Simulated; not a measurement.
An input:

```yaml
crystal:
  lattice:
    - [2.3175358262, 0.0, 0.0]
    - [0.0, 2.3175358262, 0.0]
    - [0.0, 0.0, 2.3175358262]
  atoms:
    - { symbol: Ni, position: [0.0, 0.0, 0.0] }
hamiltonian:
  xc: lda
  pseudopotentials:
    kind: paw
    paw:
      Ni: "pseudopotentials/Ni.paw"
basis:
  ecutwfc: 420
  fft_grid_basis: typed
kpoints:
  mp_grid: { grid: [16, 16, 16], shift: [0, 0, 0] }
magnetization:
  spin_polarized: false
scf:
  occupations: { method: fermi_dirac, width: 0.1 }
  lower_state_search: "off"
output:
  stress: true
```

and its output:

```
Warning: the record states the generating functional pbe (its physics header spells it `PBE`), which answers neither for hamiltonian.xc's functional nor for the lda family's — results may be inconsistent (PPs are generated against a specific XC)
Engine: dft, aarch64-unknown-linux-gnu
Pseudopotentials: kind: paw
Pseudopotential: Ni, paw, valence charge 18, recommended cutoff 420 eV (normal) 
Functional definition: SPW92
  exchange = slater_x
  correlation = pw_c
Crystal: 1 atoms, lattice volume = 12.447 Å³
Basis set: ecut = 420 eV, 251 PW (Γ)
Bands: 13, of which v1, the nominal top of the filled ones, is band 9 counted from 1 (8 counted from 0)
Symmetry: 48 space group operations
Space group: Pm-3m (ITA 221), of the structure as read, at distance tolerance 2.3e-5 Å
k-points: 165 of 4096
Non-local potential: Ni, projectors of the file, l = 0: 3, l = 1: 2, l = 2: 3, l = 3: 1
PAW form: soft (Blöchl's): semilocal exchange-correlation on the pseudo side does not see the compensation charge
PAW frozen core: Ni, regenerated for the run's functional, and the local potential with it (the file was generated under x = pbe(κ = 0.804, μ = 0.2195149727645171), c = pbe(β = 0.06672455060314922))
PAW one-centre angular grid: Ni, 590 points (default); XC on 64 Gauss nodes
Initial density: superposition of atomic densities (neutral atoms: chi_scale 0, normalization atom), corrected by the library's trained network
Initial wavefunctions: pseudopotential atomic-orbital guess
Functional: x = slater, c = lda
SCF iter   1: F=—  HF=-5772.602966 eV  |F-HF|=—  |Δ(HF+E_count)|=         —  Δρ=3.17e-2  dr2=6.05e-2  ethr=1.77e-3  ⟨swp⟩=5.3  Hψ=11321  notcnv=0
SCF iter   2: F=—  HF=-5772.593015 eV  |F-HF|=—  |Δ(HF+E_count)|=   9.95e-3  Δρ=1.24e-2  dr2=9.80e-3  ethr=3.36e-4  ⟨swp⟩=2.0  Hψ=3983  notcnv=0
SCF iter   3: F=—  HF=-5772.591405 eV  |F-HF|=—  |Δ(HF+E_count)|=   1.61e-3  Δρ=1.19e-3  dr2=8.84e-5  ethr=5.45e-5  ⟨swp⟩=1.2  Hψ=2266  notcnv=0
SCF iter   4: F=—  HF=-5772.591378 eV  |F-HF|=—  |Δ(HF+E_count)|=   2.74e-5  Δρ=8.42e-5  dr2=1.31e-7  ethr=4.91e-7  ⟨swp⟩=2.2  Hψ=3065  notcnv=0
iter 5 did not close the SCF: its close was put off for the readings that it lacked (scf_convergence_deferred on its scf_iter line)
SCF iter   5: F=-5772.591378 eV  HF=-5772.591378 eV  |F-HF|=3.54e-8  |Δ(HF+E_count)|=   3.44e-7  Δρ=2.68e-5  dr2=5.11e-8  ethr=7.26e-10  ⟨swp⟩=2.2  Hψ=3639  notcnv=0
SCF iter   6: F=-5772.591378 eV  HF=-5772.591378 eV  |F-HF|=2.73e-11  |Δ(HF+E_count)|=   5.83e-9  Δρ=1.01e-6  dr2=4.76e-11  ethr=2.84e-10  ⟨swp⟩=3.1  Hψ=7755  notcnv=0
SCF 1 converged in 6 iterations: F = -5772.591378 eV  dr2 = 4.76e-11
SCF converged after 6 iterations
Free energy (F): -5772.591378 eV
Harris-Foulkes:  -5772.591378 eV  (|F-HF|=2.73e-11)
Internal energy: -5772.513385 eV  (E = F + TS)
E sigma→0 (E₀):  -5772.552381 eV
Entropy (-TS):   -0.077993 eV (-77.993 meV/atom)
Fermi energy:    14.777265 eV
--- Per-component energies (eV) ---
  E_band       = -335.363335
  E_kinetic    = 283.310572
  E_local      = -3763.658570  (includes V_loc(G=0)·N_el)
  E_nonlocal   = 641.631119
  E_hartree    = 1570.757018
  E_xc         = -83.582480
  E_vxc        = -108.182097  (∫ρ·V_xc dr)
  E_paw        = -1565.490923  (= ΣΔE_a)
  E_vpaw       = -529.979350  (= ΣTr[D̂ρ^β])
  E_aug_tail   = 0.000447  (compensation charges beyond the density's cutoff)
  E_ewald      = -2855.914688
  E_core_change = 0.434120  (= ΣΔE_core)
  E_smearing   = -0.077993  (= −TS)
  E_closure    = -0.000000  (closes the sum)
  Σ components = -5772.591378   (vs F -5772.591378, Δ=0.00e0)
--- Stress (GPa, compression-positive) ---
      -12.140160       0.000000       0.000000
        0.000000     -12.140160       0.000000
        0.000000       0.000000     -12.140160
  P = ⅓ Tr σ = -12.1402 GPa (-121.402 kbar)
```

Command:

```sh
dft run input.yaml --threads 2 --pin off --max-ram 5120MiB --backend cpu --events-out ev --progress --plain --runs-dir out
```

On 2 threads of Arm Neoverse V1 (shared host) this took about 1.1 s of wall time and 1.9 s of CPU time.
